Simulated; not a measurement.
The elements of this relaxed trial crystal are hidden behind letters.

```
lattice vectors (Å)
   0.0000    4.4888    4.4888
   4.4888    0.0000    4.4888
   4.4888    4.4888    0.0000
fractional positions
X 0.1250 0.6250 0.1250
X 0.6250 0.1250 0.1250
X 0.1250 0.1250 0.6250
X 0.1250 0.1250 0.1250
Z 0.5000 0.5000 0.5000
Z 0.7500 0.7500 0.7500
Q 0.8835 0.3722 0.3722
Q 0.3722 0.8835 0.3722
Q 0.3722 0.3722 0.8835
Q 0.3722 0.3722 0.3722
Q 0.8778 0.3665 0.8778
Q 0.3665 0.8778 0.8778
Q 0.8778 0.8778 0.3665
Q 0.8778 0.8778 0.8778
```

Computed with DFT PBE, scalar-relativistic, plane waves, PAW. The final run on the 14-atom cell used 420 eV, a Γ-centred 6×6×6 mesh, 0.10 eV smearing and no spin polarisation.

| Quantity | Value |
| --- | --- |
| Space group | Fd-3m (No. 227) |
| Conventional cell | a = 8.978 Å |
| Volume per atom | 12.92 Å³ |
| Density | 10.90 g/cm³ |
| Energy over the elements | −1.33 eV/atom |
| Gap on the 6×6×6 mesh of the 14-atom cell | 0 eV (a metal) |

Energies are uncorrected and count from the elements' standard states at the same level.

Question: X is a d-block element of period 6, Z is a d-block element of period 6 and Q is a p-block element of period 2. Which elements are they?

Answer: X = Hf, Z = Ta, Q = N, so the formula is Hf2TaN4, here in the spinel type. Density times volume gives a mean mass of 10.90 × 12.92/1.6605 = 84.8 u per atom, and this set has 84.9 u. Hf is surrounded by 6 N at 2.22 Å, 6 Hf at 3.17 Å and 6 Ta at 3.72 Å; around Ta lie 4 N at 1.99 Å; N has 1 Ta at 1.99 Å and 3 Hf at 2.22 Å. Other sets within the hints have nearly the same mass, so mass alone doesn't settle it; this one was computed.

Spin–orbit coupling, which can matter for Hf and Ta, is left out. A structure relaxed within its symmetry needn't be a true minimum. Another cell of the same search, in C2/m, lies 92 meV/atom lower, so this cell isn't the stable form at this level.

Wall time of the runs, where recorded: PBE single point (2 runs, 14 atoms), 52 to 60 s each; PBE cell relaxation (3 runs, 7 to 14 atoms), 47 s to 5.8 min each. They ran on one thread of Intel Xeon at 2.7 GHz. Launch command: `dft run input.yaml --threads 1 --pin off --max-ram 2560MiB --backend cpu --events-out ev --progress --plain --runs-dir out`. The times give a sense of scale, and aren't a controlled comparison. The hosts were shared, so the times are rough. The program was a development build.
